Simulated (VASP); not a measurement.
# LiCl: response to an epitaxial strain

LiCl, Fm-3m (no. 225), 8 atoms in the cell. PBE, relaxations at fixed in-plane lattice; PAW potentials Cl, Li_sv (PBE set).

## Input

INCAR.step1:
```
SYSTEM = LiCl
ALGO     = Normal         ! electronic algorithm
EDIFF    = 1E-8           ! SCF threshold, eV
EDIFFG   = -0.002         ! ionic threshold
ENCUT    = 900            ! plane-wave cutoff, eV
IBRION   = 2              ! ionic algorithm
ISIF     = 3              ! what is computed and relaxed
ISMEAR   = 0              ! smearing method
KPAR     = 4            
LASPH    = .TRUE.         ! aspherical terms in the spheres
LCHARG   = .FALSE.        ! write CHGCAR
LREAL    = .FALSE.        ! projectors in reciprocal space
LWAVE    = .FALSE.        ! write WAVECAR
NELM     = 100            ! most SCF steps
NSW      = 60             ! ionic steps
POTIM    = 0.5            ! step
PREC     = Accurate       ! precision mode
SIGMA    = 0.05           ! smearing width, eV
```

INCAR.step2, as INCAR.step1 but for:
```
- EDIFFG = -0.002
+ EDIFFG = -5E-4
+ LATTICE_CONSTRAINTS = .FALSE. .FALSE. .TRUE.
```

KPOINTS:
```
Automatic mesh
0
Gamma
  6 6 6
  0 0 0
```

POSCAR.step1:
```
LiCl
1.0
    5.1295400000      0.0000000000      0.0000000000
    0.0000000000      5.1295400000      0.0000000000
    0.0000000000      0.0000000000      5.1295400000
Cl Li
4 4
Direct
    0.5000000000      0.0000000000      0.0000000000
    0.5000000000      0.5000000000      0.5000000000
    0.0000000000      0.0000000000      0.5000000000
    0.0000000000      0.5000000000      0.0000000000
    0.0000000000      0.0000000000      0.0000000000
    0.0000000000      0.5000000000      0.5000000000
    0.5000000000      0.0000000000      0.5000000000
    0.5000000000      0.5000000000      0.0000000000
```

POSCAR.step2:
```
LiCl
1.0
    5.1468297309      0.0000000000      0.0000000000
    0.0000000000      5.1468297309      0.0000000000
    0.0000000000      0.0000000000      5.1468297309
Cl Li
4 4
Direct
    0.5000000000      0.0000000000      0.0000000000
    0.5000000000      0.5000000000      0.5000000000
    0.0000000000      0.0000000000      0.5000000000
    0.0000000000      0.5000000000      0.0000000000
    0.0000000000      0.0000000000      0.0000000000
    0.0000000000      0.5000000000      0.5000000000
    0.5000000000      0.0000000000      0.5000000000
    0.5000000000      0.5000000000      0.0000000000
```

POSCAR.step4:
```
LiCl
1.0
    5.0953614336      0.0000000000      0.0000000000
    0.0000000000      5.0953614336      0.0000000000
    0.0000000000      0.0000000000      5.1468297309
Cl Li
4 4
Direct
    0.5000000000      0.0000000000      0.0000000000
    0.5000000000      0.5000000000      0.5000000000
    0.0000000000      0.0000000000      0.5000000000
    0.0000000000      0.5000000000      0.0000000000
    0.0000000000      0.0000000000      0.0000000000
    0.0000000000      0.5000000000      0.5000000000
    0.5000000000      0.0000000000      0.5000000000
    0.5000000000      0.5000000000      0.0000000000
```

POSCAR.step6:
```
LiCl
1.0
    5.1210955823      0.0000000000      0.0000000000
    0.0000000000      5.1210955823      0.0000000000
    0.0000000000      0.0000000000      5.1468297309
Cl Li
4 4
Direct
    0.5000000000      0.0000000000      0.0000000000
    0.5000000000      0.5000000000      0.5000000000
    0.0000000000      0.0000000000      0.5000000000
    0.0000000000      0.5000000000      0.0000000000
    0.0000000000      0.0000000000      0.0000000000
    0.0000000000      0.5000000000      0.5000000000
    0.5000000000      0.0000000000      0.5000000000
    0.5000000000      0.5000000000      0.0000000000
```

POSCAR.step8:
```
LiCl
1.0
    5.1725638796      0.0000000000      0.0000000000
    0.0000000000      5.1725638796      0.0000000000
    0.0000000000      0.0000000000      5.1468297309
Cl Li
4 4
Direct
    0.5000000000      0.0000000000      0.0000000000
    0.5000000000      0.5000000000      0.5000000000
    0.0000000000      0.0000000000      0.5000000000
    0.0000000000      0.5000000000      0.0000000000
    0.0000000000      0.0000000000      0.0000000000
    0.0000000000      0.5000000000      0.5000000000
    0.5000000000      0.0000000000      0.5000000000
    0.5000000000      0.5000000000      0.0000000000
```

POSCAR.step10:
```
LiCl
1.0
    5.1982980283      0.0000000000      0.0000000000
    0.0000000000      5.1982980283      0.0000000000
    0.0000000000      0.0000000000      5.1468297309
Cl Li
4 4
Direct
    0.5000000000      0.0000000000      0.0000000000
    0.5000000000      0.5000000000      0.5000000000
    0.0000000000      0.0000000000      0.5000000000
    0.0000000000      0.5000000000      0.0000000000
    0.0000000000      0.0000000000      0.0000000000
    0.0000000000      0.5000000000      0.5000000000
    0.5000000000      0.0000000000      0.5000000000
    0.5000000000      0.5000000000      0.0000000000
```

Commands (each step's output is kept before the next begins):
```
cat potpaw_PBE.64/Cl/POTCAR potpaw_PBE.64/Li_sv/POTCAR > POTCAR
cp INCAR.step1 INCAR
cp POSCAR.step1 POSCAR
mpirun -np 4 vasp_std > vasp.out
# POSCAR: the relaxed cell with a and b scaled by 1
cp INCAR.step2 INCAR
cp POSCAR.step2 POSCAR
mpirun -np 4 vasp_std > vasp.out
cp CONTCAR POSCAR
mpirun -np 4 vasp_std > vasp.out
# POSCAR: the relaxed cell with a and b scaled by 0.99
cp POSCAR.step4 POSCAR
mpirun -np 4 vasp_std > vasp.out
cp CONTCAR POSCAR
mpirun -np 4 vasp_std > vasp.out
# POSCAR: the relaxed cell with a and b scaled by 0.995
cp POSCAR.step6 POSCAR
mpirun -np 4 vasp_std > vasp.out
cp CONTCAR POSCAR
mpirun -np 4 vasp_std > vasp.out
# POSCAR: the relaxed cell with a and b scaled by 1.005
cp POSCAR.step8 POSCAR
mpirun -np 4 vasp_std > vasp.out
cp CONTCAR POSCAR
mpirun -np 4 vasp_std > vasp.out
# POSCAR: the relaxed cell with a and b scaled by 1.01
cp POSCAR.step10 POSCAR
mpirun -np 4 vasp_std > vasp.out
cp CONTCAR POSCAR
mpirun -np 4 vasp_std > vasp.out
```

## Result

- d ln c / d ln a, c relaxed at each in-plane lattice: -0.84
- Biaxial modulus (GPa): 55

Cells held at set in-plane strains, c relaxed:

| In-plane strain (%) | c (Å) | In-plane stress (GPa, compression positive) | Energy (meV/atom) | Gap on the mesh (eV) |
|---|---|---|---|---|
| -1.0 | 5.1930 | 0.60 | 0.6 | 6.31 |
| -0.5 | 5.1702 | 0.29 | 0.2 | 6.29 |
| 0.0 | 5.1483 | 0.01 | 0.0 | 6.27 |
| 0.5 | 5.1265 | -0.26 | 0.1 | 6.23 |
| 1.0 | 5.1062 | -0.51 | 0.5 | 6.19 |

VASP 6.6.1 took 916 s on 4 cores (AMD EPYC 9R45 (Zen 5)), a shared host.
